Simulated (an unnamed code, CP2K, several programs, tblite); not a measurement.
Energy against volume for AlBAs2, ordered on the zincblende lattice (R3m) with 4 atoms a cell, at fixed shape and fractional coordinates, computed by several methods (PBE and r2SCAN, where shown, with plane waves in the unnamed code); the cell shown is that of r2SCAN. With free coordinates or axes held, a curve is too stiff, and on another method's shape its minimum isn't the method's own volume. Space group R3m (No. 160), trigonal; conventional cell a = 3.694 Å, c = 18.573 Å, 18.29 Å³ an atom. B has 4 As at 2.07–2.23 Å; Al has 4 As at 2.35–2.46 Å; As has 3 B at 2.23 Å and 1 Al at 2.46 Å; As has 1 B at 2.07 Å and 3 Al at 2.35 Å. Computed, not measured; no magnetism was allowed, and whether the structure is a known phase isn't checked. Energies count from each curve's lowest point; fits are third-order Birch-Murnaghan.

```cif
data_structure
_symmetry_space_group_name_H-M 'P 1'
_symmetry_Int_Tables_number 1
_cell_length_a 6.5481
_cell_length_b 6.5481
_cell_length_c 6.5481
_cell_angle_alpha 32.770
_cell_angle_beta 32.770
_cell_angle_gamma 32.770
_cell_volume 73.18
loop_
_atom_site_label
_atom_site_type_symbol
_atom_site_fract_x
_atom_site_fract_y
_atom_site_fract_z
_atom_site_occupancy
B1 B 0.99786 0.99786 0.99786 1
Al1 Al 0.49929 0.49929 0.49929 1
As1 As 0.36669 0.36669 0.36669 1
As2 As 0.88615 0.88615 0.88615 1
```

light PBE (260 eV and a coarse mesh), on the shape of the cell shown:
```csv
V (Å³/atom),E (meV/atom)
16.830,65.67
17.562,25.15
18.294,0.25
19.026,0.00
19.757,12.94
20.489,41.34
```
The points scatter about the fit by more than 0.3 meV an atom, since at so low a cutoff the number of plane waves jumps with the volume, so no fit is quoted.

**Question.** r2SCAN, on the shape of its own relaxed cell, gives
```tsv
V (Å³/atom)	E (meV/atom)
17.196	22.27
17.745	5.29
18.294	0.00
18.843	4.71
19.392	17.97
```
What equilibrium volume and bulk modulus follow?

**Answer.** V₀ = 18.30 Å³ an atom and B₀ = 97 GPa.

PBE/SZV (CP2K), on the shape of the cell shown:
```csv
V (Å³/atom),E (meV/atom)
16.099,218.55
17.196,89.41
18.294,21.77
19.392,0.00
20.489,12.52
```
V₀ = 19.49 Å³ an atom and B₀ = 86 GPa.

**Question.** PBE/DZVP (CP2K), on the shape of the cell shown, gives
```tsv
V (Å³/atom)	E (meV/atom)
16.099	135.35
17.196	40.25
18.294	0.00
19.392	0.20
20.489	30.11
```
What equilibrium volume and bulk modulus follow?

**Answer.** V₀ = 18.82 Å³ an atom and B₀ = 87 GPa.

GFN1-xTB (tblite), on the shape of the cell shown, as a cluster of 108 atoms at the zone centre:
```csv
V (Å³/atom),E (meV/atom)
16.099,45.79
17.196,0.00
18.294,0.28
19.392,29.65
20.489,83.57
```
This method gives a far smaller gap than DFT in a full basis, or none.
The points scatter about the fit by more than 0.3 meV an atom, so no fit is quoted.

The runs are scalar-relativistic, without spin-orbit coupling.

Wall times, where recorded: PBE single point in the unnamed code (6 runs, 4 atoms), 0.78 to 1.2 s each on 2 threads; r2SCAN single point in the unnamed code (5 runs, 4 atoms), 6.8 to 8 s each on 2 threads. They ran on Arm Neoverse V1. The hosts were shared with other jobs. The unnamed code was a development build.
